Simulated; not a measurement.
How far is this Cd5Te2Se3 from the hull?

All numbers below come from DFT PBE, scalar-relativistic, plane waves, PAW. Settings: cutoff 420 eV, Γ-centred meshes spaced at most about 0.3 Å⁻¹ (2π included), Gaussian smearing. No spin polarisation.

The zero of energy is the elements' standard structures at the same level; no fitted shifts are applied.

These are static total energies at zero pressure. Spin–orbit coupling, which can matter for Te, is left out. The reference forms of Se and Te are held partly by dispersion forces, which this level lacks.

The competitors are the elements and 10 reference phases of this chemical system (from databases or known types, among them Cd2TeSe, Cd4Te3Se, Cd4TeSe3, CdSe, CdSe2, CdTe, CdTe2, Te3Se), relaxed at the same level; other known phases may be missing.

The candidate was reached from: Te and Se ordered on zinc blende sites.

```cif
data_structure
_symmetry_space_group_name_H-M 'P 1'
_symmetry_Int_Tables_number 1
_cell_length_a 16.1954
_cell_length_b 16.1954
_cell_length_c 16.1954
_cell_angle_alpha 164.006
_cell_angle_beta 164.006
_cell_angle_gamma 22.693
_cell_volume 322.42
loop_
_atom_site_label
_atom_site_type_symbol
_atom_site_fract_x
_atom_site_fract_y
_atom_site_fract_z
_atom_site_occupancy
Cd1 Cd 0.70264 0.70264 0.00000 1
Cd2 Cd 0.29736 0.29736 0.00000 1
Cd3 Cd 0.90585 0.90585 0.00000 1
Cd4 Cd 0.50000 0.50000 0.00000 1
Cd5 Cd 0.09415 0.09415 0.00000 1
Te1 Te 0.85159 0.35159 0.50000 1
Te2 Te 0.64841 0.14841 0.50000 1
Se1 Se 0.25000 0.75000 0.50000 1
Se2 Se 0.45306 0.95306 0.50000 1
Se3 Se 0.04694 0.54694 0.50000 1
```

Question: Where does it stand against these competitors?

Answer: Not stable. Its formation energy is -0.553 eV/atom. The lowest competing mixture at this composition is this:

```
phase      space group             source  share of atoms  ΔE_f (eV/atom)
 CdSe  F-43m (No. 216)  Materials Project          0.6000          -0.633
 CdTe  F-43m (No. 216)                COD          0.4000          -0.464
```

The mixture lies at -0.565 eV/atom, and the candidate lies 12 meV/atom above it. The candidate matches no cell in the subsets of the Crystallography Open Database and the Materials Project at hand. Such a margin is small enough for a metastable phase. Whether it is a true minimum wasn't tested by phonons.
